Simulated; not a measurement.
# GaP: rattling a relaxed structure

The cell was found from a structure generator's guess, not taken from experiment.

Method: DFT PBE, scalar-relativistic, plane waves, PAW. Settings: cutoff 420 eV, Γ-centred mesh 4×4×8 on the computed 8-atom cell, Gaussian smearing of 0.02 eV; no spin polarisation.

The cell below (8 atoms, space group P4_32_12 (No. 96)) is relaxed within its symmetry.

```
CELL_PARAMETERS angstrom
6.63329 0.00000 0.00000
0.00000 6.63329 0.00000
0.00000 0.00000 3.73330
ATOMIC_POSITIONS crystal
Ga 0.16991 0.16991 0.50000
Ga 0.33009 0.66991 0.25000
Ga 0.83009 0.83009 0.00000
Ga 0.66991 0.33009 0.75000
P 0.67105 0.67105 0.50000
P 0.32895 0.32895 0.00000
P 0.17105 0.82895 0.75000
P 0.82895 0.17105 0.25000
```

For the test it was strained at random (σ = 1.5 % a component), the atoms were moved at random (σ = 0.05 Å), and all was relaxed again on a coarse 4×2×2 mesh (in the run’s order of axes) with 0.10 eV smearing, with no symmetry imposed.

Problem. Is the structure stable against such a distortion?

Solution. It returns, within 1 meV/atom of the unmoved cell on that mesh and with the same symmetry when read at 0.1 Å (P2_12_12_1 at 0.01 Å, so small strains and shifts remain). No instability shows in this cell; modes of other wave vectors, which need another repeat, aren't tested. Another cell of GaP relaxed alike, in Pnma, lies 118 meV/atom lower, so this cell isn't the stable form at this level.

Wall-clock times with 8 atoms in the input, where recorded: PBE single point, 3.1 s; PBE cell relaxation (3 runs), 24 s to 3.2 min each. They ran on one thread of Arm Neoverse V2 or Intel Xeon Platinum 8375C (Ice Lake). The times give a sense of scale, and aren't a controlled comparison. The hosts were shared with other jobs. The program was a development build.
